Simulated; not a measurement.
Theory: DFT PBE, scalar-relativistic, plane waves, PAW. All cells share a 420 eV cutoff and Γ-centred k meshes spaced at most about 0.3 Å⁻¹ (about 0.25 or finer for metals, 2π included). No spin polarisation.

These are static total energies at zero pressure.

Problem. Order these relaxed structures of BiP₃S₂ by energy, lowest first, with the energy over the lowest of them.
A. Space group Pm (No. 6), monoclinic, a = 4.990 Å, b = 3.681 Å, c = 9.389 Å, β = 91.4°. Around Bi lie 1 S at 2.59 Å and 2 P at 2.67 Å; P on its first site has 1 S at 2.12 Å and 2 P at 2.37 Å; around P on its second site lie 1 S at 2.14 Å and 2 P at 2.37 Å; S on its first site is surrounded by 1 P at 2.12 Å and 1 Bi at 2.59 Å; 2 more sites not described.
B. Space group P3m1 (No. 156), trigonal, a = 3.496 Å, c = 12.914 Å. Bi is surrounded by 3 S at 2.78 Å, 1 P at 3.34 Å and 6 Bi at 3.50 Å; P on its first site is surrounded by 3 P at 2.33 Å and 3 S at 2.83 Å; around P on its second site lie 3 P at 2.33 Å; around S on its first site lie 3 P at 2.27 Å; 2 more sites not described.
C. Space group P-3m1 (No. 164), trigonal, a = 3.471 Å, c = 10.635 Å. Bi has 6 S at 3.17 Å and 6 Bi at 3.47 Å; P on a site of symmetry 3m is surrounded by 3 P at 2.44 Å and 3 S at 2.48 Å; P on a site of symmetry -3m is surrounded by 6 P at 2.44 Å; S is surrounded by 3 P at 2.48 Å and 3 Bi at 3.17 Å.

Solution. A (0 meV/atom), C (99 meV/atom), B (193 meV/atom). A holds P–P chains (shortest 2.37 Å); C holds P–P nets (shortest 2.44 Å); B holds P–P nets (shortest 2.33 Å). All come from invented guesses. Even the lowest of the cells shown lies +0.04 eV/atom against the elements.

No dispersion correction is applied, so the spacing and binding between layers, chains or molecules are poorly described (Pm, P3m1), and this can change margins and order among such cells. Spin–orbit coupling, which can matter for Bi, is left out. Cells relaxed within their symmetry can be saddle points. Some structure types and database cells were kept out of the candidates from the start, so a known form may be missing.
